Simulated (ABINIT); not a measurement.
Crystal: ReSe2.

```
Re Se
1.0
     3.72076    0.00000    0.00000
    -1.86038    3.22227    0.00000
     0.00000    0.00000    6.00236
Re Se
1 2
Direct
  0.00000 0.00000 0.00000
  0.33333 0.66667 0.25200
  0.66667 0.33333 0.74800
```

The cell comes from a database or a generator and needn't be the stable form of this composition.

Base run:

- Program: ABINIT 10.8.3 (patched build)
- Functional: PBEsol
- Potentials or basis: unnamed-code PAW PBE default generated set, frozen core
- Cutoff: 419 eV
- k mesh: 6 × 6 × 3
- Occupations: gaussian, width 0.05 eV
- Spin: collinear spin, ferromagnetic start
- Starting moments: [3.0, 0.0, 0.0] μB
- Hubbard terms: Re d U = 3 eV, J = 0.9 eV

Its results: pressure -6.5 GPa; net moment 2.84 μB per cell; site moments Re +2.40; Se +0.10 μB; largest force 0.899 eV/Å.

The run is repeated on the same cell with these changes: k mesh from 6 × 6 × 3 to 5 × 5 × 3; hubbard terms from Re d U = 3 eV, J = 0.9 eV to Re d U = 3 eV. What comes out?

Pressure -5.2 GPa; net moment 2.95 μB per cell; site moments Re +2.65; Se +0.04 μB; largest force 0.833 eV/Å.

Several settings changed at once, so the effect can't be laid on one alone.

Caveats: some runs use coarse meshes; the PAW data sets were made with another functional, which shifts forces and pressure a little; this functional lacks dispersion, which binds the layers, so the pressure and a relaxed spacing across them are unreliable; the atomic spheres overlap.

Wall time of the runs with 3 atoms in the input: PBEsol+U single point, 11 min; PBEsol+U band structure, 16 min. They ran on one thread of AMD EPYC (Zen 3). Launch command: `abinit run.abi > log 2>&1`. Each time covers all that its run computed. The hosts were shared, so the times are rough.
